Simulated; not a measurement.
All numbers below come from an electronic-structure code, DFT PBE, scalar-relativistic, plane waves, PAW. All cells share a 420 eV cutoff and Γ-centred k meshes spaced at most about 0.3 Å⁻¹ (about 0.25 or finer for metals, 2π included). Collinear spin in cells that started with moments and kept them past the coarse steps, no spin elsewhere.

All energies are static (0 K, no zero-point motion).

Two forms of ZnSeO4 were relaxed alike.

A. (site moments O 0.4 (×4) μB)

```
Zn Se O
1.0
     3.48997    0.00000    0.00000
     0.00000    3.48997    0.00000
     0.00000    0.00000    5.18607
Zn Se O
1 1 4
Cartesian
  0.0000 0.0000 2.5930
  1.7450 1.7450 0.0000
  1.7450 0.0000 1.2595
  1.7450 0.0000 3.9266
  0.0000 1.7450 3.9266
  0.0000 1.7450 1.2595
```

B. (site moments Zn 0.1; O 0.9 (×2) μB)

```
Zn Se O
1.0
     3.05591    0.00000    0.00000
    -1.52795    2.64649    0.00000
     0.00000    0.00000   10.88163
Zn Se O
1 1 4
Direct
  0.66667 0.33333 0.50000
  0.66667 0.33333 0.00000
  0.33333 0.66667 0.59741
  0.33333 0.66667 0.40259
  0.00000 0.00000 0.88825
  0.00000 0.00000 0.11175
```

Question: Which is lower in energy, and by how much?

Answer: A is lower, by 162 meV/atom. A has space group P4/mmm (No. 123), 10.5 Å³/atom and no gap on its mesh; B has space group P-6m2 (No. 187), 14.7 Å³/atom and no gap. Counting O or Se atoms around Zn (for each partner element, those within 1.25 times its shortest distance or 1.15 times the sum of covalent radii, where it is the nearest in units of that sum or under 1.3), A has Zn 8 and B has Zn 6. In A, Zn has 8 O at 2.20 Å; Se is surrounded by 8 O at 2.15 Å; around O lie 2 Se at 2.15 Å, 2 Zn at 2.20 Å and 6 O at 2.47–2.67 Å. In B, Zn has 6 O at 2.06 Å; Se is surrounded by 6 O at 2.14 Å; O on its first site is surrounded by 3 Zn at 2.06 Å and 1 O at 2.12 Å; 1 more site not described. Both come from invented guesses.

Weakly bound directions are ill-defined at this level, which has no dispersion term (P-6m2), and this can change margins and order among such cells. Another magnetic order may lie lower. Cells relaxed within their symmetry can be saddle points.

Run times: of two of the runs behind this (PBE cell relaxation; inputs of 6 atoms), the shorter needed 5 min of wall time and the longer 14 min, on one thread of AMD EPYC (Zen 3). Launch command: `dft run input.yaml --threads 1 --pin off --max-ram 2560MiB --backend cpu --events-out ev --progress --plain --runs-dir out`. The hosts were shared, so the times are rough. The program was a development build.
